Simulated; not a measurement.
**CaF₂: from a first guess to the relaxed CdI2 type**

First guess:

```xyz
3
Lattice="3.2311 0.0000 0.0000 -1.6156 2.7982 0.0000 0.0000 0.0000 5.1698" Properties=species:S:1:pos:R:3 pbc="T T T"
Ca    0.0000    0.0000    0.0000
F     0.0000    1.8655    1.2925
F     1.6156    0.9327    3.8774
```

Method: DFT, PBE, PAW with the program's default frozen-core files, scalar-relativistic.

Cell and atoms relax within the symmetry of the start on a 13×13×7 k mesh with 0.05 eV Fermi–Dirac smearing.

The start is built from a prototype, known or not as a phase of this compound; the cutoff is 420 eV.

(1) What is the pressure of the first guess?

(2) What does it relax to?

(3) How much energy does the relaxation release?

## Answers

(1) 4.24 GPa.

(2) a = 3.609 Å, b = 3.609 Å, c = 5.090 Å, α = 90.00°, β = 90.00°, γ = 120.00° (conventional cell), 19.14 Å³ per atom:
```xyz
3
Lattice="3.6088 0.0000 0.0000 -1.8044 3.1253 0.0000 0.0000 0.0000 5.0903" Properties=species:S:1:pos:R:3 pbc="T T T"
Ca    0.0000    0.0000    0.0000
F     0.0000    2.0836    0.9578
F     1.8044    1.0418    4.1325
```

(3) 244 meV/atom.

Timing: the run behind this (3 atoms in its input) took 68 s (wall time) on one thread (processor not recorded). The program was a development build.
